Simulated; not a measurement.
All numbers below come from DFT PBE, scalar-relativistic, plane waves, PAW. Cutoff 420 eV, Γ-centred 8×8×4 mesh (8-atom cell), Gaussian smearing of 0.10 eV, no spin polarisation.

Energies over the elements count from the elements' standard structures at the same level, with no fitted energy shifts.

Problem. Propose a candidate for a tetragonal metal with formula SrLu4Ir3, with a formation energy near −0.67 eV/atom and a density near 11.41 g/cm³, in a cell of 8 atoms.

Solution. SrLu4Ir3, space group P4/mmm (No. 123). Sr is surrounded by 8 Ir at 3.52 Å and 8 Lu at 3.74 Å; Lu has 4 Ir at 2.83–2.87 Å, 5 Lu at 3.26–3.42 Å and 2 Sr at 3.74 Å; Ir on a site of symmetry 4/mmm has 8 Lu at 2.87 Å; Ir on a site of symmetry 4mm has 1 Ir at 2.62 Å, 4 Lu at 2.83 Å and 4 Sr at 3.52 Å.

```cif
data_structure
_symmetry_space_group_name_H-M 'P4/mmm'
_symmetry_Int_Tables_number 123
_cell_length_a 4.6152
_cell_length_b 4.6152
_cell_length_c 9.3171
_cell_angle_alpha 90.000
_cell_angle_beta 90.000
_cell_angle_gamma 90.000
_cell_volume 198.45
loop_
_atom_site_label
_atom_site_type_symbol
_atom_site_symmetry_multiplicity
_atom_site_Wyckoff_symbol
_atom_site_fract_x
_atom_site_fract_y
_atom_site_fract_z
_atom_site_occupancy
Sr1 Sr 1 d 0.50000 0.50000 0.50000 1
Lu1 Lu 4 i 0.00000 0.50000 0.18346 1
Ir1 Ir 1 c 0.50000 0.50000 0.00000 1
Ir2 Ir 2 g 0.00000 0.00000 0.35923 1
```

* Volume per atom: 24.81 Å³
* Density: 11.41 g/cm³
* Energy over the elements: −0.67 eV/atom
* Gap on the 8×8×4 mesh of the 8-atom cell: 0 eV (a metal)

The structure comes from a generated guess, relaxed at this level; another structure or a mixture of phases may lie lower. The answer needn't be unique; the calculation gave this one.

These runs have no spin–orbit coupling, which can matter for Ir. A structure relaxed within its symmetry needn't be a true minimum.

Wall-clock times with 8 atoms in the input, where recorded: PBE single point, 1.8 min; PBE cell relaxation (2 runs), 7.5 to 9.8 min each. They ran on one thread of Intel Xeon at 2.5 GHz (Skylake/Cascade Lake). Launch command: `dft run input.yaml --threads 1 --pin off --max-ram 2560MiB --backend cpu --events-out ev --progress --plain --runs-dir out`. Each time covers all that its run computed. The hosts were shared, and the program was a development build.
